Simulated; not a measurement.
What a trial cell of Fe2P relaxes into

All numbers below come from DFT PBE, scalar-relativistic, plane waves, PAW. Cutoff 420 eV, Γ-centred k mesh, Gaussian smearing, collinear spin, first started from parallel moments.

The start puts Fe2P on the cuprite structure type (Pn-3m, No. 224), with P in place of O, Fe in place of Cu, at a guessed volume.

```xyz
6
Lattice="4.1751 0.0000 0.0000 0.0000 4.1751 0.0000 0.0000 0.0000 4.1751" Properties=species:S:1:pos:R:3 pbc="T T T"
Fe    1.0438    1.0438    1.0438
Fe    1.0438    3.1313    3.1313
Fe    3.1313    3.1313    1.0438
Fe    3.1313    1.0438    3.1313
P     0.0000    0.0000    0.0000
P     2.0875    2.0875    2.0875
```

Cell and atoms relax at zero pressure; the relaxation can't lower the symmetry of the start. After a coarse first stage the cell is made exact in the group found at 0.06 Å.

Formation energies are uncorrected and refer to the elements' standard structures at the same level.

Question: Describe the relaxed structure.

Answer: It keeps Pn-3m (No. 224). The result has the cuprite structure. Conventional cell: a = 5.094 Å. Fe has 2 P at 2.21 Å; around P lie 4 Fe at 2.21 Å.

Space group Pn-3m:1 (No. 224). a = 5.094 Å, b = 5.094 Å, c = 5.094 Å, α = 90.00°, β = 90.00°, γ = 90.00°
```tsv
atom	site	symmetry	x	y	z
Fe	4b	.-3m	0.2500	0.2500	0.2500
P	2a	-43m	0.0000	0.0000	0.0000
```

Question: What are its volume, energy, gap and moment?

Answer: The volume per atom is 22.03 Å³. The density is 3.58 g/cm³, the energy over the elements is 1.01 eV/atom and the gap on the 8×8×8 mesh is 0 eV (a metal). The net moment per atom is 2.33 μB and the largest site moment is 3.06 μB.

The final run used a 8×8×8 mesh on its 6-atom cell and 0.10 eV smearing. The k mesh leaves about 4 meV/atom of noise in metals. A structure relaxed within its symmetry needn't be a true minimum.

Cost: 3 runs of about 3.9 core-minutes in all, on Arm Neoverse V1 (shared hosts).